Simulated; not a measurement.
# Nb2C: the cost of one run

Method: DFT PBE, scalar-relativistic, plane waves, PAW.

### Step 1. Starting point

The structure is trigonal, space group P-3m1 (No. 164). Conventional cell: a = 3.148 Å, b = 3.148 Å, c = 4.996 Å, α = 90.00°, β = 90.00°, γ = 120.00°. Nb (site symmetry 3m) has 3 C at 2.21 Å as nearest neighbours. Around C (site symmetry -3m) lie 6 Nb at 2.21 Å.

As a file:

```xyz
3
Lattice="3.1484 0.0000 0.0000 -1.5742 2.7266 0.0000 0.0000 0.0000 4.9956" Properties=species:S:1:pos:R:3 pbc="T T T"
Nb    1.5742    0.9089    3.7400
Nb    0.0000    1.8177    1.2557
C     0.0000    0.0000    0.0000
```

The structure comes from the Materials Project (structure only).

### Step 2. A distortion that keeps the symmetry

The change: strain xx, yy, zz, yz, xz, xy = +0.6, +0.6, +6.6, +0.0, +0.0, +0.0 %; atoms moved by 0.25 Å root mean square, at most 0.31 Å.

File input.yaml:

```yaml
crystal:
  lattice:
    - [3.1670434994, 0.0, 0.0]
    - [-1.5835217497, 2.7427401254, 0.0]
    - [0.0, 0.0, 5.3249683288]
  atoms:
    - { symbol: Nb, position: [0.6666666667, 0.3333333333, 0.6873570071] }
    - { symbol: Nb, position: [0.3333333333, 0.6666666667, 0.3126429929] }
    - { symbol: C, position: [0.0, 0.0, 0.0] }
basis:
  ecutwfc: 420
kpoints:
  mp_grid: { grid: [15, 15, 8] }
hamiltonian:
  xc: pbe
scf:
  occupations: { method: gaussian, width: 0.1 }
output:
  forces: true
  stress: true
  eigenvalues: true
```

Q: Estimate wall time and peak memory on 1 thread of an x86-64 CPU, shared host.

About 3.6 s, with a peak of 0.44 GiB.
